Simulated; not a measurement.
## From formation energies to a reaction energy: Si3Ge2C5

Level of theory: DFT PBE, scalar-relativistic, plane waves, PAW. Settings: cutoff 420 eV, Γ-centred meshes spaced at most about 0.3 Å⁻¹ (2π included), Gaussian smearing. No spin polarisation.

Formation energies are uncorrected and refer to the elements' standard structures at the same level.

All energies are static (0 K, no zero-point motion). The reference form of C is held partly by dispersion forces, which this level lacks.

A trial structure of Si3Ge2C5 (reached from: Si/Ge ordered on a cell of SiC; relaxed: space group P3m1 (No. 156), a = 3.159 Å, c = 12.929 Å) has a formation energy of 0.074 eV/atom. At its composition the lowest mixture among the elements and 5 reference phases computed alike (others may be missing) consists of these:

```csv
phase,source,ΔE_f (eV/atom)
Ge (solid),element,-0.003
C (solid),element,0.000
SiC (P6_3mc),Materials Project,-0.204
```

The lowest database cell of Ge (-0.003) lies slightly below the reference, hence the non-zero entry.

Task: Write the balanced decomposition and find its energy per atom, per formula unit and per mole of formula units.

Result: Balancing Si, Ge and C gives Si3Ge2C5 → 2 Ge + 2 C + 3 SiC. The left side holds 10 atoms, and the products take 2/10 (Ge), 2/10 (C) and 6/10 (SiC) of them. The mixture therefore lies at 2/10 × (-0.003) + 2/10 × (0.000) + 6/10 × (-0.204) = -0.123 eV/atom. The reaction energy is -0.123 − (0.074) = -0.197 eV/atom. Times 10 atoms that is -1.970 eV per Si3Ge2C5, and times 96.485 it is -190 kJ per mole of Si3Ge2C5. Decomposition is downhill, so the trial structure is unstable against this mixture.
